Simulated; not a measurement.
Cd₂SeO as one 4-atom ordering (P-4m2) on the zincblende lattice, relaxed with r2SCAN. The symmetry is P-4m2 (No. 115, tetragonal); a = 4.017 Å, c = 5.361 Å in the conventional setting, 21.63 Å³ an atom. Around O lie 4 Cd at 2.25 Å; around Cd lie 2 O at 2.25 Å and 2 Se at 2.62 Å; around Se lie 4 Cd at 2.62 Å.

The axes x, y and z are those of this cell:
```xyz
4
Lattice="4.0169 0.0000 0.0000 0.0000 4.0169 0.0000 0.0000 0.0000 5.3611" Properties=species:S:1:pos:R:3 pbc="T T T"
O     0.0000    0.0000    0.0000
Cd    0.0000    2.0085    4.3563
Se    2.0085    2.0085    2.6805
Cd    2.0085    0.0000    1.0048
```

Unstrained: With HSE06 the gap is 0.400 eV and direct, at Γ. Meshes: HSE06 4×4×4. Strains are changes of length per length. After each strain the atoms were relaxed again with r2SCAN within the symmetry that the strain leaves, so tilts or polar shifts that break it weren't tested; points keep the names that they have in the unstrained zone. No spin polarisation. The prototype was imposed, so other structures may be more stable.

Task: Estimate what uniaxial -1.44 % along z, other directions held does to the gap.

Result: HSE06: the gap goes from 0.400 to 0.451 eV (+0.051 eV); with HSE06 the top three valence levels at Γ, grouped 2+1 from the top over 473 meV, become 2+1 over 431 meV.

Task: Apply uniaxial -0.71 % along x, other directions held. How far does the gap move, against the unstrained cell?

Result: HSE06: the gap goes from 0.400 to 0.375 eV (-0.025 eV); with HSE06 the top three valence levels at Γ, grouped 2+1 from the top over 473 meV, become 1+1+1 over 509 meV.

Spin-orbit coupling is left out.

The meshes of the hybrids are coarse, so their gaps aren't converged to the digits shown.

The splittings at Γ are without spin-orbit coupling, which regroups them where it is of like size or larger.

Cost: 6 timed runs behind this (inputs of 4 atoms) took 6.4 to 66 s of wall time each (median 29 s), on 2 to 4 threads of Intel Xeon 6975P-C (Granite Rapids), where recorded. For example: r2SCAN relaxation, 27 s on 2 threads; HSE06 single point (3 runs), 31 to 66 s each on 2 to 4 threads. Launch command of the longest: `dft run input.yaml --threads 2 --pin off --max-ram 2211MiB --backend cpu --events-out ev --progress --plain --runs-dir out`. The times give a sense of scale, and aren't a controlled comparison. Some hosts were shared, and the program was a development build.
